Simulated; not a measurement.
# WO₃ — ¹⁷O NMR of the central transition

Cell: a measured structure from the Crystallography Open Database (COD), its atoms then relaxed with PBE in this cell.

Space group P6/mmm (No. 191); a = 7.2980, c = 3.8990 Å, γ = 120.00°.

```
site  Wyckoff  site symmetry       x       y       z
   W       3f            mmm  0.5000  0.0000  0.0000
  O4       3g            mmm  0.5000  0.0000  0.5000
  O7       6l            mm2  0.2116  0.4231  0.0000
```

One atom of each set is listed.

All values are calculated (DFT, r2SCAN, plane waves and PAW, scalar-relativistic, 500 eV cutoff, Γ-centred 4×4×6 k-points, Fermi–Dirac smearing 0.02 eV), not measured.

¹⁷O has I = 5/2 and Q = -25.58 mb (Pyykkö 2018); at 16.4 T its Larmor frequency is ν₀ = 94.7 MHz. Only the quadrupole interaction is simulated: positions count from each site's isotropic chemical shift, and J coupling is left out, as are shift anisotropy and dipolar coupling, which fast spinning averages.

Simulated pattern of one O site (fast magic-angle spinning, Gaussian broadening 0.05 kHz):

offset (kHz), height and a bar:
```
   -1.423          0 
   -1.366          3 #
   -1.310          5 ##
   -1.253          5 ##
   -1.196          6 ##
   -1.139          6 ##
   -1.083          6 ##
   -1.026          6 ##
   -0.969          7 ##
   -0.913         12 ####
   -0.856         72 ######################
   -0.799         64 ###################
   -0.742         47 ##############
   -0.686         42 ############
   -0.629         39 ############
   -0.572         38 ############
   -0.515         39 ############
   -0.459         40 ############
   -0.402         43 #############
   -0.345         49 ###############
   -0.288         62 ###################
   -0.232        100 ##############################
   -0.175         49 ###############
   -0.118          1
```

Problem. Which |C_Q| and η does the pattern imply?

Solution. The pattern spans 1.19 kHz before broadening and its centre of gravity is at -0.550 kHz, which fixes P_Q; the places of the horns and steps fix η. That gives P_Q = 2.95 MHz, |C_Q| = 2.95 MHz and η = 0.03, the values that the calculation gives site O4 (2 W at 1.95 Å, angle 180°). The other sites have |C_Q| = 1.41 MHz. The sign of C_Q can't be read from the pattern.

At O4 V_zz points along the line of its two bonds (within 1°).

At this cell the r2SCAN pressure is -2.2 GPa (principal stresses up to 14 GPa in size), so it isn't the equilibrium cell of r2SCAN. The entry's cell may itself be off. Without spin–orbit coupling the gradients at and beside W can be off by some per cent, at some sites by more.

Cost: the run behind this (12 atoms in its input) needed 25 s on one thread of Arm Neoverse V2. Launch command: `dft run input.yaml --threads 1 --pin off --max-ram 2560MiB --backend cpu --events-out ev --progress --plain --runs-dir out`. The host was shared, so the time is rough. The program was a development build.
